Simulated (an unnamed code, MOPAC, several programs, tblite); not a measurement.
Energy against volume for KH (CsCl type), at fixed shape and fractional coordinates, computed by several methods (PBE and r2SCAN, where shown, with plane waves in the unnamed code); the cell shown is that of r2SCAN. Space group Pm-3m (No. 221), cubic; a = 3.364 Å in the conventional setting, 19.04 Å³ an atom. Around K lie 8 H at 2.91 Å; around H lie 8 K at 2.91 Å. The calculation is spin-unpolarised, and the structure need not be a phase that has been made. Energies count from each curve's lowest point; fits are third-order Birch-Murnaghan.

```
K H
1.0
     3.36441    0.00000    0.00000
     0.00000    3.36441    0.00000
     0.00000    0.00000    3.36441
K H
1 1
Direct
  0.00000 0.00000 0.00000
  0.50000 0.50000 0.50000
```

Task: PM7 (MOPAC), on the shape of the cell shown, as a cluster of 54 atoms at the zone centre, gives
```csv
V (Å³/atom),E (meV/atom)
16.756,65.27
17.899,14.28
19.041,0.00
20.184,11.14
21.326,41.92
```
What equilibrium volume and bulk modulus follow?

Result: V₀ = 19.05 Å³ an atom and B₀ = 61 GPa.

light PBE (260 eV, its own mesh), on the shape of the cell shown:
```
V (Å³/atom)  E (meV/atom)
     17.518         18.82
     18.280         12.41
     19.041          4.10
     19.803          1.48
     20.565          0.00
     21.326          6.63
```
The points scatter about a smooth fit, as a low cutoff and a light mesh can make them, so no fit is quoted.

Task: PBE, on the shape of its own relaxed cell, gives
```tsv
V (Å³/atom)	E (meV/atom)
18.638	3.90
19.233	0.95
19.828	0.00
20.423	0.75
21.018	3.00
```
What equilibrium volume and bulk modulus follow?

Result: V₀ = 19.85 Å³ an atom and B₀ = 15 GPa.

GFN2-xTB (tblite), on the shape of the cell shown, as a cluster of 54 atoms at the zone centre:
```csv
V (Å³/atom),E (meV/atom)
16.756,171.03
17.899,94.89
19.041,46.23
20.184,16.88
21.326,0.00
```
The lowest point is an end point, so the minimum isn't bracketed.

Task: r2SCAN, on the shape of its own relaxed cell, gives
```tsv
V (Å³/atom)	E (meV/atom)
17.899	4.16
18.470	1.02
19.041	0.00
19.613	0.81
20.184	3.21
```
What equilibrium volume and bulk modulus follow?

Result: V₀ = 19.06 Å³ an atom and B₀ = 17 GPa.

Wall times, where recorded: PBE single point in the unnamed code (11 runs, 2 atoms), 0.2 to 0.32 s each on 2 threads; r2SCAN single point in the unnamed code (5 runs, 2 atoms), 0.81 to 0.88 s each on 2 threads. They ran on Arm Neoverse V2. The hosts were shared with other jobs. The unnamed code was a development build.
